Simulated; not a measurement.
The cell is CaSe (honeycomb monolayer); cell and atoms were relaxed with r2SCAN. In-plane lattice: a = 4.767 Å, b = 4.767 Å, γ = 120.0°; thickness between the outer nuclei 0.00 Å. Ca has 3 Se at 2.75 Å; Se has 3 Ca at 2.75 Å.

```cif
data_structure
_symmetry_space_group_name_H-M 'P 1'
_symmetry_Int_Tables_number 1
_cell_length_a 4.7667
_cell_length_b 4.7667
_cell_length_c 24.6000
_cell_angle_alpha 90.000
_cell_angle_beta 90.000
_cell_angle_gamma 120.000
_cell_volume 484.06
loop_
_atom_site_label
_atom_site_type_symbol
_atom_site_fract_x
_atom_site_fract_y
_atom_site_fract_z
_atom_site_occupancy
Ca1 Ca 0.33333 0.66667 0.33333 1
Se1 Se 0.66667 0.33333 0.33334 1
```
The sheet repeats along a and b alone.

3 runs of the program on this cell differ in the functional (and in the settings that go with it). Levels are in eV from each run's valence top; v1 is the last filled band, c1 the first empty one.

Run A, mean stress 0.0 N/m (compression positive):

| point | v5 | v3 | v1 | c1 | c2 | c3 |
| --- | --- | --- | --- | --- | --- | --- |
| Γ | -21.93 | -0.55 | -0.17 | 4.12 | 5.72 | 6.04 |
| M | -21.94 | -1.27 | -0.03 | 5.37 | 5.73 | 5.84 |
| K | -21.95 | -0.97 | 0.00 | 5.08 | 5.34 | 5.86 |

Run B, mean stress -1.0 N/m (compression positive):

| point | v5 | v3 | v1 | c1 | c2 | c3 |
| --- | --- | --- | --- | --- | --- | --- |
| Γ | -20.58 | -0.55 | -0.15 | 2.89 | 4.83 | 4.91 |
| M | -20.59 | -1.27 | -0.03 | 4.01 | 4.31 | 4.59 |
| K | -20.60 | -0.99 | 0.00 | 3.74 | 4.00 | 4.39 |

Run C, mean stress +0.1 N/m (compression positive):

| point | v5 | v3 | v1 | c1 | c2 | c3 |
| --- | --- | --- | --- | --- | --- | --- |
| Γ | -20.71 | -0.54 | -0.15 | 3.01 | 4.75 | 4.97 |
| M | -20.72 | -1.22 | -0.02 | 4.17 | 4.40 | 4.69 |
| K | -20.73 | -0.96 | 0.00 | 3.89 | 4.13 | 4.49 |

**Question.** Match the runs to LDA, PBE, r2SCANh.

**Answer.** A is r2SCANh, B is LDA, C is PBE. In order of the gap: LDA 2.89, PBE 3.01, r2SCANh 4.12 eV.

No spin polarisation. The prototype was imposed, so other structures may be more stable.

The runs are scalar-relativistic, without spin-orbit coupling.

The stress of a hybrid is loosely converged in these runs.

Wall times with 2 atoms in the input: LDA single point, 3.1 s on 2 threads; PBE band structure, 5.7 s on 2 threads; r2SCAN relaxation, 11 s on one NVIDIA H100 GPU, with 2 threads; PBE relaxation, 21 s on one NVIDIA H100 GPU, with 2 threads; r2SCANh single point, 31 s on one NVIDIA H100 GPU, with 2 threads. They ran on 2 threads of AMD EPYC 7R13 (Zen 3), plus one NVIDIA H100 GPU for 3 of the runs. This isn't a like-for-like benchmark. The hosts were shared, so the times are rough. The program was a development build.
